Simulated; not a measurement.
# MgTe (rocksalt) under strain

MgTe (rocksalt), relaxed with r2SCAN in a PAW code. It is cubic, Fm-3m (No. 225); conventional cell a = 5.951 Å, 26.34 Å³ an atom. Mg has 6 Te at 2.98 Å; Te has 6 Mg at 2.98 Å.

The axes x, y and z are those of this cell:
```
CELL_PARAMETERS angstrom
0.00000 2.97540 2.97540
2.97540 0.00000 2.97540
2.97540 2.97540 0.00000
ATOMIC_POSITIONS crystal
Mg 0.00000 0.00000 0.00000
Te 0.50000 0.50000 0.50000
```

Unstrained: With PBE the valence top lies at Γ–K (0.19 of the way from Γ) and the conduction bottom at X, 0.450 eV higher; the smallest vertical gap, at Γ, is 2.181 eV. The r2SCAN gap is indirect, 0.996 eV (Γ–K (0.19 of the way from Γ) to X), below the direct gap of 2.852 eV at X. With HSE06 the valence top lies at Γ–K (0.19 of the way from Γ) and the conduction bottom at X, 1.069 eV higher; the smallest vertical gap, at Γ, is 3.035 eV. Meshes: PBE 8×8×8, r2SCAN 8×8×8, HSE06 6×6×6. Strains are changes of length per length, and xy shears are angles. After each strain the atoms were relaxed again with r2SCAN within the symmetry that the strain leaves, so tilts or polar shifts that break it weren't tested; points keep the names that they have in the unstrained zone. Values at 0 K without nuclear motion; spin polarisation is off, and the phase may be a hypothetical one.

Changes of the least gap in eV (an overlap counts as a negative gap):

| strain | volume change (%) | space group | PBE | r2SCAN | HSE06 | G0W0@PBE (mesh) | energy rise, r2SCAN (meV/atom) |
| --- | --- | --- | --- | --- | --- | --- | --- |
| uniaxial +5.0 % along z | +5.0 | I4/mmm | -0.251 | -0.265 | -0.281 | – | 16.3 |
| xy shear, engineering strain (angle) -5.0 % | -0.1 | Immm | -0.290 | -0.312 | -0.306 | – | 7.1 |
| uniaxial -1.5 % along [111] | -1.5 | R-3m | -0.086 | -0.095 | -0.088 | -0.09 | 1.7 |
| epitaxial +1.5 % in the xy plane, free normal strain -0.86 % | +2.1 | I4/mmm | -0.126 | -0.139 | -0.142 | -0.15 | 3.8 |
| uniaxial -1.0 % along x | -1.0 | I4/mmm | -0.045 | -0.051 | -0.049 | -0.05 | 0.7 |

Unstrained, G0W0@PBE with 219 empty bands, a screening cutoff of 150 eV and a 4×4×4 mesh gives 1.23 eV on its mesh; the band count follows the volume. G0W0 values are finite-basis, finite-mesh values.

Uniaxial +5.0 % along z, other directions held. HSE06: the gap goes from 1.069 to 0.788 eV (-0.281 eV); the edges go from Γ–K (0.19) → X to Γ → X. Stress change with r2SCAN, compression positive: xx -1.23, yy -1.23, zz -3.51 GPa.

Xy shear, engineering strain (angle) -5.0 %. HSE06: the gap goes from 1.069 to 0.763 eV (-0.306 eV); the X points, equivalent before, split by 51 meV, and the conduction bottom lies at those like (1/2, 1/2, 0); the edges go from Γ–K (0.19) → X to Γ → X. Stress change with r2SCAN, compression positive: xx +0.09, yy +0.09, zz -0.06, xy +1.72 GPa.

Uniaxial -1.5 % along [111], other directions held. HSE06: the gap goes from 1.069 to 0.981 eV (-0.088 eV); the edges go from Γ–K (0.19) → X to Γ → X. Stress change with r2SCAN, compression positive: xx +0.78, yy +0.78, zz +0.78, xy +0.35, xz +0.35, yz +0.35 GPa.

Epitaxial +1.5 % in the xy plane, free normal strain -0.86 %. HSE06: the gap goes from 1.069 to 0.927 eV (-0.142 eV); the X points, equivalent before, split by 129 meV, and the conduction bottom lies at those like (1/2, 1/2, 0); the edges go from Γ–K (0.19) → X to Γ → X. Stress change with r2SCAN, compression positive: xx -1.43, yy -1.43, zz +0.01 GPa.

Uniaxial -1.0 % along x, other directions held. HSE06: the gap goes from 1.069 to 1.020 eV (-0.049 eV); the X points, equivalent before, split by 59 meV, and the conduction bottom lies at those like (0, 1/2, 1/2); the edges go from Γ–K (0.19) → X to Γ–K (0.15) → X. Stress change with r2SCAN, compression positive: xx +1.00, yy +0.28, zz +0.28 GPa.

Spin-orbit coupling is left out, which matters wherever the heavy atoms make up the band edges.

Where an edge lies off the special points, it is a point of the mesh or the k point where a search put PBE's edge or least direct gap, reused for the other functionals, whose own edges may lie a little apart.

The meshes of the hybrids are coarse, so their gaps aren't converged to the digits shown.

Run times: 22 timed runs behind this (inputs of 2 atoms) needed 1.9 s to 2.1 min of wall time each (median 6.4 s), on 4 threads of Intel Xeon at 2.5 GHz (Skylake/Cascade Lake). Among them: PBE single point (6 runs), 1.9 to 3.3 s each; r2SCAN single point (6 runs), 3.6 to 7.3 s each; HSE06 single point (6 runs), 1.7 to 2.1 min each. Launch command: `dft run input.yaml --threads 4 --pin off --max-ram 4608MiB --backend cpu --events-out ev --progress --plain --runs-dir out`. This isn't a like-for-like benchmark. The hosts were shared, so the times are rough. The program was a development build.
